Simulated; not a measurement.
Crystal: TiO.

```xyz
2
Lattice="0.0000 2.4693 2.4693 2.4693 0.0000 2.4693 2.4693 2.4693 0.0000" Properties=species:S:1:pos:R:3 pbc="T T T"
Ti    0.0000    0.0000    0.0000
O     1.2346    1.2346    1.2346
```

The cell comes from a database or a generator and needn't be the stable form of this composition.

```yaml
Program: an electronic-structure code
Task: relaxation of cell and atoms
Functional: HSE06
Potentials_or_basis: built-in PAW
Cutoff: "420 eV (not typed: the program's choice for these potentials)"
k_mesh: 5 × 5 × 5
Occupations: fermi-dirac, width 0.05 eV
Spin: no spin polarisation
```

At the start: volume 15.06 Å³/atom.

Task: How do energy, volume and symmetry change on relaxing?

Result: It ends after 8 steps and the volume is 12.11 Å³/atom (-19.6 %); space group F-43m (No. 216, to 0.05 Å).

Step by step:
| step | energy change (eV) | largest force (eV/Å) | volume (Å³) |
| --- | --- | --- | --- |
| 1 | 0.0000 | 0.0000 | 30.11 |
| 2 | -0.5223 | 0.0000 | 25.92 |
| 3 | -0.5761 | 0.0000 | 23.61 |
| 4 | -0.5849 | 0.0000 | 24.25 |
| 5 | -0.5849 | 0.0000 | 24.27 |
| 6 | -0.5802 | 0.0000 | 24.27 |
| 7 | -0.5803 | 0.0000 | 24.22 |
| 8 | -0.5803 | 0.0000 | 24.22 |

Final structure:
```
Ti O
1.0
     0.00000    2.29644    2.29644
     2.29644    0.00000    2.29644
     2.29644    2.29644    0.00000
Ti O
1 1
Cartesian
  0.0000 0.0000 0.0000
  1.1482 1.1482 1.1482
```

Caveat: the k mesh is coarse (spacing up to 0.44 Å⁻¹), so the values aren't converged, least of all with exact exchange; the volume moved by over 15 %; the plane-wave basis is chosen anew once the cell has moved, so the energies of steps on either side of that aren't comparable; the pressure holds a Pulay correction of +0.4 GPa for the finite cutoff; the PAW data sets come from PBE, with cores solved anew for the run's functional, which leaves a small shift of forces and pressure.

Timing: the HSE06 cell relaxation behind this (2 atoms in its input) took 1.9 min of wall time on one NVIDIA H100 GPU, with 2 threads of AMD EPYC 7R13 (Zen 3). The host was shared, so the time is rough. The program was a development build.
